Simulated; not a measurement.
# Notes on Hg3AsO4

```
As Hg O
1.0
     6.24561    0.05348    0.00932
     0.05348    6.17628   -0.01404
     0.00932   -0.01404    6.29604
As Hg O
2 6 8
Direct
  0.99840 0.99818 0.99907
  0.49649 0.50323 0.50385
  0.50051 0.25307 0.00362
  0.75209 0.99980 0.49722
  0.50163 0.74659 0.00214
  0.25534 0.00887 0.49378
  0.00084 0.49857 0.24866
  0.99377 0.50677 0.74713
  0.35139 0.34934 0.34639
  0.84998 0.15617 0.15286
  0.65525 0.65584 0.34890
  0.15401 0.84714 0.15104
  0.33981 0.65084 0.65916
  0.84258 0.84527 0.84478
  0.65747 0.34789 0.65528
  0.16031 0.15410 0.84089
```

Single point with PBE, no spin polarisation. Cutoff 420 eV, PAW datasets, 3×3×3 (shifted by 0, 0.5, 0 steps) k mesh, fermi-dirac filling (width 0.1 eV).

- Electronic structure: It is a metal, with about 7.3 states/eV a cell as the mean within 0.25 eV of the Fermi level, mostly Hg s (55 %) and O p (34 %).
- Formation energy: -0.36 eV an atom against the elements' usual phases (free molecules for gases, crystals otherwise, with no correction for O₂ or N₂), so it is bound against them; other compounds may still compete. Relaxing would lower it.
- Forces: The largest is on O13: 2.41 eV/Å, components (-1.44, 1.44, 1.30). It makes 176° with the line to a nearest neighbour, As2 at 1.64 Å, pointing away from it.
- Stress: The pressure is 17.1 GPa (compression positive), so with the atoms held at these fractions the cell would first expand; the forces are large, so a full relaxation may end otherwise. The principal stresses 14.8, 17.6, 18.9 GPa differ, so its shape would change too.

Origin: a cell with some sites substituted, so it need not be a known compound. Caveats: many states at the Fermi level without spin polarisation, so a magnetic state may lie lower; the k mesh is coarse if the cell is a metal; atoms or cell far from equilibrium.

Cost: the run behind this (16 atoms in its input) took 18 s (wall time) on 2 threads (processor not recorded). The program was a development build.
